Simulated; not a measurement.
Is this SiHg₂ structure a true minimum?

These are results of DFT PBE, scalar-relativistic, plane waves, PAW, not measurements. Plane waves to 420 eV, a k mesh through Γ of 12×12×12 on the computed 3-atom cell and Gaussian smearing (0.10 eV); no spin polarisation.

The cell below (3 atoms, Fm-3m (No. 225)) is relaxed within its symmetry. It is a trial structure, and others of SiHg₂ can lie lower.

```
CELL_PARAMETERS angstrom
0.00000 3.28811 3.28811
3.28811 0.00000 3.28811
3.28811 3.28811 0.00000
ATOMIC_POSITIONS crystal
Si 0.00000 0.00000 0.00000
Hg 0.25000 0.25000 0.25000
Hg 0.75000 0.75000 0.75000
```

For the test a repeat of it with 6 atoms was strained at random by about 1.5 %, the atoms were moved at random (σ = 0.15 Å), and all was relaxed without symmetry on a coarse k mesh with 0.1 eV smearing.

The k mesh leaves about 4 meV/atom of noise in metals. Spin–orbit coupling is left out.

(1) Is the structure stable against such a distortion?

Results:

(1) It returns to Fm-3m (No. 225), within 1 meV/atom of the start's energy. No instability shows in this cell, though one random start can't exclude a very soft mode.

Cost: 3 runs of about 5.8 core-minutes in all, on Intel Xeon 6975P-C (Granite Rapids) (shared hosts).